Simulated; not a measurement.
**EuAs**

```
Eu As
1.0
     0.00000    3.35906    3.35906
     3.35906    0.00000    3.35906
     3.35906    3.35906    0.00000
Eu As
1 1
Cartesian
  0.0000 0.0000 0.0000
  1.6795 1.6795 1.6795
```

Atoms are numbered in the order listed.

The structure comes from a relaxation in the same program, started in the zincblende type, and has space group F-43m. Whether it is a known phase or the ground state wasn't checked.

Where the f shell is localised, expect the real compound to differ from this run without U.

Other magnetic orders may lie lower; this is the state that the run reached.

No spin–orbit coupling, which matters for the heavy atoms here.

All numbers are computed: DFT, PBE, all-electron LAPW, scalar-relativistic; DFT, PBE, PAW with the program's default frozen-core files, scalar-relativistic.

For LAPW: a Γ-centred 9×9×9 k mesh, Fermi–Dirac smearing of 0.05 eV, basis error target 1 meV/atom, spin-polarised from start moments Eu1 7 μB. PAW takes a cutoff of 420 eV at this cell. The runs share mesh, smearing and spin set-up. Values come from LAPW unless marked.

| Property | Result |
| --- | --- |
| Moments in the spheres | Eu1 6.50, As2 -0.36 μB |
| Bader charges (from the PAW run) | Eu1 +1.42, As2 -1.42 e |
| Density of states at the Fermi level (0.2 eV bin) | 4.91 states/eV per cell |
| Volume per atom | 37.90 Å³ |
| Pressure at this cell | 0.06 GPa |

Give the computed value. Moment of the cell.

6.02 μB.

Give the computed value. Löwdin charges (with 0.04 e of the cell spilling out of the atomic basis, so their sizes and signs hang on that basis).

Eu1 0.39, As2 -0.35 e.

Give the computed value. Band gap.

None at this level of theory (metallic, semimetallic, or a small gap that the functional closes).

Cost: of two timed runs behind this (inputs of 2 atoms), the shorter took 45 s of wall time and the longer 1.7 min, on one thread (processor not recorded). The program was a development build.
